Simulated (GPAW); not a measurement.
Runs of GPAW 26.7.0 on TiO. The structure is cubic, space group F-43m (No. 216). The conventional cell has a = 4.939 Å, b = 4.939 Å, c = 4.939 Å, α = 90.00°, β = 90.00°, γ = 90.00°. Ti (site symmetry -43m) is surrounded by 4 O at 2.14 Å. O (site symmetry -43m) is surrounded by 4 Ti at 2.14 Å. The cell comes from a database or a generator and needn't be the stable form of this composition.

```tsv
level	potentials or basis	spin	U	k mesh	cutoff (eV)	smearing	maxiter	convergence	gap on the mesh (eV)	pressure (GPa)	moment (μB)
PBE	GPAW PAW data sets (gpaw-data 1.2.1), pw	off	-	8 × 8 × 8	650	fermi-dirac 0.05 eV	120	default	none	-23.0	-
PBEsol	PAW data sets generated in the run's folder for this functional, pw	collinear, random start	-	7 × 7 × 7	800	gaussian 0.05 eV	150	-	none	(a)	0.54
PBEsol+U	PAW data sets generated in the run's folder for this functional, pw	collinear, ferromagnetic start	Ti d U = 4 eV	7 × 7 × 7	800	gaussian 0.05 eV	150	-	none	(b)	0.90
LDA+U	the program's PAW data sets (release 1.2.1) made for this functional, pw	collinear, random start	Ti d U = 5 eV	7 × 7 × 7	800	gaussian 0.05 eV	150	-	0.10	-25.8	0.00
```

Alike in all rows: task single point; cell as given.

**Question.** Estimate the missing entries.

**Answer.** (a) -25.2; (b) -22.3.

Caveats: so large a pressure means that the cell lies far from this level's equilibrium, or that cutoff or potentials fall short (some runs); semilocal functionals often make such compounds metallic where correlation or magnetic order opens a gap, which also shifts bond lengths (some runs); the cutoff is short for stress and forces, so pressures can be off by a GPa or more (some runs); an odd mesh through Γ misses points on the zone boundary, where band edges often lie (some runs).

A gap of «none» marks a metal or a gap under the smearing width.

Not every run made on this cell is shown here.

Wall times with 2 atoms in the input: PBE single point, 15 s; LDA+U single point, 25 s; PBEsol single point, 27 s; PBEsol+U single point, 34 s. They ran on one thread of Arm Neoverse V1 or Intel Xeon Platinum 8488C (Sapphire Rapids). Each time covers all that its run computed. The hosts were shared, so the times are rough.
